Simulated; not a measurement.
**Relaxing manganese (A15)**

All numbers below come from an electronic-structure code, DFT, BLYP, plane waves (420 eV) with PAW, scalar-relativistic. The PAW files were generated under PBE, with cores re-solved for the functional.

k-point mesh 6×6×6, Fermi-Dirac smearing 0.1 eV, no spin polarisation. Cell and atoms relax.

Starting structure:

```yaml
crystal:
  lattice:
    - [4.5467736727, 0.0, 0.0]
    - [0.0, 4.5467736727, 0.0]
    - [0.0, 0.0, 4.5467736727]
  atoms:
    - { symbol: Mn, position: [0.0, 0.0, 0.0] }
    - { symbol: Mn, position: [0.5, 0.5, 0.5] }
    - { symbol: Mn, position: [0.25, 0.0, 0.5] }
    - { symbol: Mn, position: [0.75, 0.0, 0.5] }
    - { symbol: Mn, position: [0.5, 0.25, 0.0] }
    - { symbol: Mn, position: [0.5, 0.75, 0.0] }
    - { symbol: Mn, position: [0.0, 0.5, 0.25] }
    - { symbol: Mn, position: [0.0, 0.5, 0.75] }
hamiltonian:
  xc: blyp
  pseudopotentials:
    kind: paw
    paw:
      Mn: "pseudopotentials/Mn.paw"
basis:
  ecutwfc: 420
  fft_grid_basis: typed
kpoints:
  mp_grid: { grid: [6, 6, 6], shift: [0, 0, 0] }
magnetization:
  spin_polarized: false
scf:
  occupations: { method: fermi_dirac, width: 0.1 }
relax:
  max_steps: 60
  f_tol: 0.01
  cell: {}
```

**Question.** What cell does the relaxation end in?

**Answer.** Pm-3n with a = 4.475 Å; 11.20 Å³ per atom against 11.75 at the start (-4.7 %).

**Question.** How much energy does the relaxation gain?

**Answer.** 19.3 meV per atom.

Path of the relaxation (the plane waves are chosen anew near the end, which can shift the energy a little):

| step | E − E(final) (meV/atom) | V (Å³/atom) | P (GPa) | max force (eV/Å) |
| --- | --- | --- | --- | --- |
| 0 | 19.33 | 11.750 | -10.75 | 0.000 |
| 1 | 0.85 | 11.316 | -2.53 | 0.000 |
| 2 | -0.12 | 11.189 | 0.23 | 0.000 |
| 3 | -0.12 | 11.199 | 0.00 | 0.000 |
| 4 | 0.00 | 11.199 | -0.03 | 0.000 |

Spin polarisation is off here; a magnetic state may lie lower.

Run time: the BLYP relaxation behind this (8 atoms in its input) took 11 s (wall time) on 4 threads of Arm Neoverse V1, with a peak memory of 0.52 GiB. The command was `dft run input.yaml --threads 4 --pin off --max-ram 8192MiB --backend cpu --events-out ev --progress --plain --runs-dir out`. The host was shared, so the time is rough. The program was a development build.
